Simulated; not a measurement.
CuF (zincblende): gap against strain (uniaxial along [111], other directions held)

CuF in the zincblende structure, relaxed with r2SCAN in a PAW code, then strained (uniaxial along [111], other directions held; changes of length per length, axes as in the cell below) with the atoms relaxed again within the symmetry that is left. The symmetry is F-43m (No. 216, cubic); a = 4.780 Å in the conventional setting, 13.65 Å³ an atom. Cu is surrounded by 4 F at 2.07 Å; F is surrounded by 4 Cu at 2.07 Å. Spin-unpolarised throughout. Whether this structure exists isn't addressed.

```
Cu F
1.0
     0.00000    2.38992    2.38992
     2.38992    0.00000    2.38992
     2.38992    2.38992    0.00000
Cu F
1 1
Direct
  0.00000 0.00000 0.00000
  0.25000 0.25000 0.25000
```

Gaps are the least over each mesh (HSE06 6×6×6 when unstrained) and the special points, which keep their unstrained names.

| strain (%) | gap, HSE06 (eV) | edges, HSE06 |
| --- | --- | --- |
| -2.0 | 0.613 | Γ |
| 0.0 | 0.387 | Γ |
| +1.22 | 0.751 | Γ–L (0.33) → Γ |
| +1.54 | 0.784 | Γ–K (0.44) → Γ |

Between zero and the nearest strains the slope of the HSE06 gap against strain is -0.113 eV per percent for negative and +0.298 for positive strain.

The meshes of the hybrids are coarse, so their gaps aren't converged to the digits shown.

Cost: 4 timed runs behind this (HSE06 single point; inputs of 2 atoms) took 14 s to 3 min of wall time each, on 2 to 4 threads (processor not recorded). Launch command of the longest: `dft run input.yaml --threads 2 --pin off --max-ram 2211MiB --backend cpu --events-out ev --progress --plain --runs-dir out`. The program was a development build.
